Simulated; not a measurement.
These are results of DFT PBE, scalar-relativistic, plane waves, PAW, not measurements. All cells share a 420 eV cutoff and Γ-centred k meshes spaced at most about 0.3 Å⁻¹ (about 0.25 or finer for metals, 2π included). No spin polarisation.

All energies are static (0 K, no zero-point motion).

Two forms of Sn₃Te₂O were relaxed alike.

A.

```yaml
crystal:
  lattice:
    - [6.89096, 0.00000, 0.00000]
    - [-3.44548, 5.96774, 0.00000]
    - [0.00000, 0.00000, 4.48849]
  atoms:
    - { symbol: Sn, position: [0.00000, 0.31888, 0.00000] }
    - { symbol: Sn, position: [0.31888, 0.00000, 0.00000] }
    - { symbol: Sn, position: [0.68112, 0.68112, 0.00000] }
    - { symbol: Te, position: [0.33333, 0.66667, 0.50000] }
    - { symbol: Te, position: [0.66667, 0.33333, 0.50000] }
    - { symbol: O, position: [0.00000, 0.00000, 0.00000] }
```

B.

```yaml
crystal:
  lattice:
    - [3.59313, 0.00000, 0.00000]
    - [0.00000, 5.68699, 4.61248]
    - [0.00000, -5.68699, 4.61248]
  atoms:
    - { symbol: Sn, position: [0.00000, 0.96161, 0.66798] }
    - { symbol: Sn, position: [0.00000, 0.66798, 0.96161] }
    - { symbol: Sn, position: [0.50000, 0.10752, 0.10752] }
    - { symbol: Te, position: [0.50000, 0.74922, 0.32236] }
    - { symbol: Te, position: [0.50000, 0.32236, 0.74922] }
    - { symbol: O, position: [0.50000, 0.86830, 0.86830] }
```

Task: Which form is favoured at zero pressure, and by what margin per atom?

Result: A is lower, by 121 meV/atom. A has space group P-62m (No. 189), 30.8 Å³/atom and no gap on its mesh; B has space group Amm2 (No. 38), 31.4 Å³/atom and no gap. Counting O or Te atoms around Sn (for each partner element, those within 1.25 times its shortest distance or 1.15 times the sum of covalent radii, where it is the nearest in units of that sum or under 1.3; a slash parts the counts of unlike sites), A has Sn 5 and B has Sn 3/6. Both come from invented guesses. The lowest form computed isn't among them: it has space group P4/nmm (No. 129), 32.3 Å³/atom and lies 74 meV/atom below the best shown.

These runs have no spin–orbit coupling, which can matter for Te. The zero gap of P-62m, Amm2 may come from the functional, which often closes small gaps. Cells relaxed within their symmetry can be saddle points. Some candidate types were left out of the draw beforehand, so a known form may be missing.
